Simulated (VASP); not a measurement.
# Na: self-consistent run

Na, P-3m1 (no. 164), 2 atoms in the cell. RevPBE; PAW potentials Na_pv (PBE set).

The cell is changed on purpose: last atom moved by 0.08 Å along z, cell strained by +1.0% along z.

What the run is for: stress.

## Input

INCAR:
```
SYSTEM = Na
GGA = RE ; ISMEAR = -1
SIGMA = 0.02 ; LWAVE = .FALSE.
LCHARG = .FALSE. ; ISIF = 2
PREC = Accurate ; LASPH = .TRUE.
LREAL = .FALSE. ; ALGO = Normal
EDIFF = 1E-8 ; NELM = 120
GGA_COMPAT = .FALSE. ; ENCUT = 690
NBANDS = 27
```

KPOINTS:
```
Automatic mesh
0
Gamma
  16 16 9
  0 0 0
```

POSCAR:
```
Na
1.0
    3.7670000000      0.0000000000      0.0000000000
   -1.8835000000      3.2623176961      0.0000000000
    0.0000000000      0.0000000000      6.2155400000
Na
2
Direct
    0.6666666700      0.3333333300      0.7500000000
    0.3333333300      0.6666666700      0.2629996800
```

Commands:
```
cat potpaw_PBE.64/Na_pv/POTCAR > POTCAR
mpirun -np 1 vasp_std > vasp.out
```

## Result

- Pressure (GPa): 0.23
- Gap on the mesh (eV): 0.000
- Fermi level (eV): 0.365

The largest force is 0.055 eV/A.

VASP 6.6.1 took 449 s on 1 core (Intel Xeon Platinum 8259CL @ 2.50GHz (Skylake/Cascade Lake)), a shared host.
